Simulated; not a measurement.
All numbers below come from an electronic-structure code, DFT PBE, scalar-relativistic, plane waves, PAW. Settings: cutoff 420 eV, Γ-centred meshes spaced at most about 0.3 Å⁻¹, and about 0.25 Å⁻¹ or finer for metals (2π included), Gaussian smearing. No spin polarisation.

These are static total energies at zero pressure. Both are relaxed sheets, periodic along a and b.

Two forms of TaSe₂ were relaxed alike.

A.

```
Ta Se
1.0
     3.50211    0.00000    0.00000
    -1.75106    3.03292    0.00000
     0.00000    0.00000   29.56219
Ta Se
1 2
Direct
  0.00000 0.00000 0.28753
  0.66667 0.33333 0.34339
  0.33333 0.66667 0.23167
```

B.

```
Ta Se
1.0
     3.47173    0.00000    0.00000
    -1.73586    3.00660    0.00000
     0.00000    0.00000   30.33619
Ta Se
1 2
Direct
  0.66667 0.33333 0.30061
  0.33333 0.66667 0.35584
  0.33333 0.66667 0.24537
```

Task: Which would you expect to be lower, and how large is the difference?

Result: B is lower, by 23 meV/atom. A has layer group p-3m1 (No. 72), 3.5 Å²/atom and no gap on its mesh; B has layer group p-6m2 (No. 78), 3.5 Å²/atom and no gap. In A, Ta at height 1.65 Å has 6 Se at 2.61 Å; Se at height 3.30 Å has 3 Ta at 2.61 Å. In B, Ta at height 1.68 Å has 6 Se at 2.61 Å; Se at height 3.35 Å has 3 Ta at 2.61 Å. Both come from invented guesses.

The k mesh leaves some 4 meV/atom of noise in the energy of each metallic cell. These runs have no spin–orbit coupling, which can matter for Ta. In p-3m1, p-6m2 an odd number of electrons in the primitive cell allows no gap without spin; a larger cell or a magnetic state could open one. A magnetic state wasn't ruled out in cells without spin, among them p-3m1, p-6m2. Cells relaxed within their symmetry can be saddle points.
